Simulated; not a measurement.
# EuZn (CsCl type): a single-point run

The task is a single-point run on EuZn (CsCl type). The structure is shown as the input types it.

Computed with an electronic-structure code (DFT PBE+U, scalar-relativistic, plane waves, PAW, unless a step's input says otherwise).

1 further run of the same task is left out (set aside as unsound or not needed).

## 1. The structure to begin with

Symmetry: Pm-3m, No. 221, cubic system. Conventional cell: a = 3.808 Å, b = 3.808 Å, c = 3.808 Å, α = 90.00°, β = 90.00°, γ = 90.00°. Eu (site symmetry m-3m) is surrounded by 8 Zn at 3.30 Å. Zn (site symmetry m-3m) has 8 Eu at 3.30 Å as nearest neighbours.

Coordinates:

```
CELL_PARAMETERS angstrom
3.80800 0.00000 0.00000
0.00000 3.80800 0.00000
0.00000 0.00000 3.80800
ATOMIC_POSITIONS crystal
Eu 0.00000 0.00000 0.00000
Zn 0.50000 0.50000 0.50000
```

## 2. The run

The input, input.yaml:

```yaml
crystal:
  lattice:
    - [3.8079979286, 0.0, 0.0]
    - [0.0, 3.8079979286, 0.0]
    - [0.0, 0.0, 3.8079979286]
  atoms:
    - { symbol: Eu, position: [0.0, 0.0, 0.0], spin: 7.0 }
    - { symbol: Zn, position: [0.5, 0.5, 0.5] }
basis:
  ecutwfc: 420
  ecutrho_ratio: 4
kpoints:
  mp_grid: { grid: [1, 1, 1] }
hamiltonian:
  xc: pbe
  hubbard: { sites: [{ species: Eu, l: f, u_eff: 6.0 }] }
scf:
  occupations: { method: gaussian, width: 0.05 }
  max_iter: 50
output:
  forces: true
  stress: true
magnetization:
  spin_polarized: true
```

Command:

```
dft run input.yaml --threads 4 --pin off --max-ram 6144MiB --backend cpu --events-out ev --progress --plain --runs-dir out
```

What happens when this is run?

The run converged and reported no error, with warnings (stability check not made, symmetry narrowed by open shell). Its log warns: «crystal.symmetry: left for the order of Eu's open 4f shell — unitary ops 48 → 1 (the run's iterations solve that shell at the Γ point alone ...»

Look at the input: kpoints.mp_grid.grid is [1, 1, 1]. One k-point can't sample the Brillouin zone of so small a cell.

Run again and compare: set kpoints.mp_grid.grid to [8, 8, 8].

Of two timed runs behind this (inputs of 2 atoms), the shorter took 0.83 s of wall time and the longer 2.4 s, on 4 threads of Arm Neoverse V2. Of these: PBE+U single point, 2.4 s. The hosts were shared, so the times are rough. The program was a development build.
